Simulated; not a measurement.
Method: DFT PBE, scalar-relativistic, plane waves, PAW. All cells share a 420 eV cutoff and Γ-centred k meshes spaced at most about 0.3 Å⁻¹ (about 0.25 or finer for metals, 2π included). No spin polarisation.

Temperature and zero-point effects are left out.

Compare these two cells of Nb3Si2O, each relaxed at this level.

A.

```yaml
crystal:
  lattice:
    - [11.99770, 0.00000, 0.00000]
    - [0.00000, 1.65673, 2.38313]
    - [0.00000, -1.65673, 2.38313]
  atoms:
    - { symbol: Nb, position: [0.00000, 0.98554, 0.98554] }
    - { symbol: Nb, position: [0.34099, 0.98726, 0.98726] }
    - { symbol: Nb, position: [0.65901, 0.98726, 0.98726] }
    - { symbol: Si, position: [0.16779, 0.36127, 0.36127] }
    - { symbol: Si, position: [0.83221, 0.36127, 0.36127] }
    - { symbol: O, position: [0.50000, 0.98987, 0.98987] }
```

B.

```yaml
crystal:
  lattice:
    - [6.45169, 0.00000, 0.00000]
    - [0.00000, 6.45169, 0.00000]
    - [0.00000, 0.00000, 4.14750]
  atoms:
    - { symbol: Nb, position: [0.50000, 0.50000, 0.00000] }
    - { symbol: Nb, position: [0.81834, 0.31834, 0.50000] }
    - { symbol: Nb, position: [0.00000, 0.00000, 0.00000] }
    - { symbol: Nb, position: [0.18166, 0.68166, 0.50000] }
    - { symbol: Nb, position: [0.31834, 0.18166, 0.50000] }
    - { symbol: Nb, position: [0.68166, 0.81834, 0.50000] }
    - { symbol: Si, position: [0.12782, 0.37218, 0.00000] }
    - { symbol: Si, position: [0.87218, 0.62782, 0.00000] }
    - { symbol: Si, position: [0.37218, 0.87218, 0.00000] }
    - { symbol: Si, position: [0.62782, 0.12782, 0.00000] }
    - { symbol: O, position: [0.50000, 0.50000, 0.50000] }
    - { symbol: O, position: [0.00000, 0.00000, 0.50000] }
```

Question: Which is lower in energy, and by how much?

Answer: B is lower, by 71 meV/atom. A has space group Amm2 (No. 38), 15.8 Å³/atom and no gap on its mesh; B has space group P4/mbm (No. 127), 14.4 Å³/atom and no gap. Counting Nb or Si atoms around O (for each partner element, those within 1.25 times its shortest distance or 1.15 times the sum of covalent radii, where it is the nearest in units of that sum or under 1.3; a plus sign parts groups by distance over the sum of covalent radii), A has O 2 and B has O 2+4. B holds Si–Si pairs (shortest 2.33 Å); in A the shortest Si–Si distance is 2.90 Å. The denser one is the lower, and pressure would at first widen the difference. In A, around Nb on a site of symmetry mm2 lie 6 Si at 2.67–2.69 Å and 4 Nb at 2.90 Å; Si is surrounded by 6 Nb at 2.67–2.74 Å and 4 Si at 2.90 Å; O has 2 Nb at 1.91 Å; 1 more site not described. In B, Nb on a site of symmetry 4/m has 2 O at 2.07 Å and 4 Si at 2.54 Å; around Si lie 1 Si at 2.33 Å, 2 Nb at 2.54 Å, 2 Nb at 2.71 Å and 4 Nb at 2.90 Å; O is surrounded by 2 Nb at 2.07 Å and 4 Nb at 2.36 Å; 1 more site not described. Origin: A, invented, then shaken at random and relaxed again; B, invented.

A magnetic state wasn't ruled out in cells without spin, among them Amm2, P4/mbm. Cells relaxed within their symmetry can be saddle points.
